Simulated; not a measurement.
4 guesses for Cs₃TlN₂ and where they end

Method: DFT PBE, scalar-relativistic, plane waves, PAW. All cells share a 420 eV cutoff and Γ-centred k meshes spaced about 0.3 Å⁻¹ or finer (0.25 for metals, 2π included). No spin polarisation in the final relaxations.

Each guess was relaxed in cell and atoms at zero pressure, within the symmetry of its start. These are static total energies at zero pressure. Coordination counts N atoms around Cs and Tl (those within 1.25 times the shortest such distance or 1.15 times the sum of covalent radii; a plus sign parts nearer from farther groups; the shortest distance is added where it is long for a bond; a slash parts the counts of unlike sites).

```json
{"guess": "1", "made from": "random cell", "start group": "R3m", "V start (Å³/atom)": "40.5", "end group": "R-3m", "V end (Å³/atom)": "78.4", "coordination at the end": "Cs 8 from 5.1 Å, Tl 16 from 6.2 Å", "gap on mesh (eV)": "0", "E over the lowest end (meV/atom)": "0"}
{"guess": "2", "made from": "random cell", "start group": "P6/mmm", "V start (Å³/atom)": "42.6", "end group": "P6/mmm", "V end (Å³/atom)": "86.6", "coordination at the end": "Cs 4+4 from 5.5 Å, Tl 2 from 2.9 Å", "gap on mesh (eV)": "0", "E over the lowest end (meV/atom)": "123"}
{"guess": "3", "made from": "random cell", "start group": "C2/m", "V start (Å³/atom)": "41.1", "end group": "C2/m", "V end (Å³/atom)": "47.5", "coordination at the end": "Cs 2+2/4, Tl 2 from 2.9 Å", "gap on mesh (eV)": "0", "E over the lowest end (meV/atom)": "15"}
{"guess": "4", "made from": "random cell", "start group": "P-6m2", "V start (Å³/atom)": "36.4", "end group": "?", "V end (Å³/atom)": "?", "coordination at the end": "?", "gap on mesh (eV)": "?", "E over the lowest end (meV/atom)": "?"}
```

Guess 4 as it starts:

```
Cs Tl N
1.0
     5.26316    0.00000    0.00000
    -2.63158    4.55803    0.00000
     0.00000    0.00000    9.11109
Cs Tl N
3 1 2
Direct
  0.66667 0.33333 0.50000
  0.33333 0.66667 0.80556
  0.33333 0.66667 0.19444
  0.00000 0.00000 0.50000
  0.66667 0.33333 0.84270
  0.66667 0.33333 0.15730
```

Problem. Fill in the missing row: what does this guess relax into, and where does it rank?

Solution. It ends in space group P-6m2 (No. 187), with a = 6.413 Å, c = 10.454 Å, 62.1 Å³/atom and no gap. It lies 2 meV/atom over the lowest end, within the noise of guess 1 and below guess 3. Counting N atoms around Cs and Tl, this end has Cs 2+2 from 4.7 Å/3+3 from 4.2 Å, Tl 6+6 from 6.0 Å and the lowest (guess 1) has Cs 8 from 5.1 Å, Tl 16 from 6.2 Å. This end and the lowest (guess 1) both hold N–N pairs as short as in free N₂ molecules.

```cif
data_structure
_symmetry_space_group_name_H-M 'P-6m2'
_symmetry_Int_Tables_number 187
_cell_length_a 6.4129
_cell_length_b 6.4129
_cell_length_c 10.4538
_cell_angle_alpha 90.000
_cell_angle_beta 90.000
_cell_angle_gamma 120.000
_cell_volume 372.31
loop_
_atom_site_label
_atom_site_type_symbol
_atom_site_symmetry_multiplicity
_atom_site_Wyckoff_symbol
_atom_site_fract_x
_atom_site_fract_y
_atom_site_fract_z
_atom_site_occupancy
Cs1 Cs 1 f 0.66667 0.33333 0.50000 1
Cs2 Cs 2 h 0.33333 0.66667 0.75532 1
Tl1 Tl 1 b 0.00000 0.00000 0.50000 1
N1 N 2 i 0.66667 0.33333 0.94641 1
```

Energies over the elements count from the elements' standard structures at the same level (N₂ as a molecule), with no fitted energy shifts.

Problem. Is the lowest end bound against the elements?

Solution. No: its formation energy is +0.06 eV/atom. The separate elements lie lower, so it is unstable against them.

For metals, differences of a few meV/atom aren't resolved. These runs have no spin–orbit coupling, which can matter for Tl. The R-3m cell has imaginary phonons, to 50i cm⁻¹ on its k mesh, which in a cell without a gap can be an artefact. Without a clear test, and held by symmetry: P-6m2, C2/m and P6/mmm. A lower structure may well exist outside this small set. Some types were kept out of the candidates beforehand, so the set may lack a known form.

Timing: 8 of the runs behind this (inputs of 6 atoms; 1 unconverged or failed) lasted 28 s to 4.7 min of wall time each (median 44 s), on one thread of Intel Xeon 6975P-C (Granite Rapids). Launch command: `dft run input.yaml --threads 1 --pin off --max-ram 2560MiB --backend cpu --events-out ev --progress --plain --runs-dir out`. The hosts were shared, and the program was a development build.
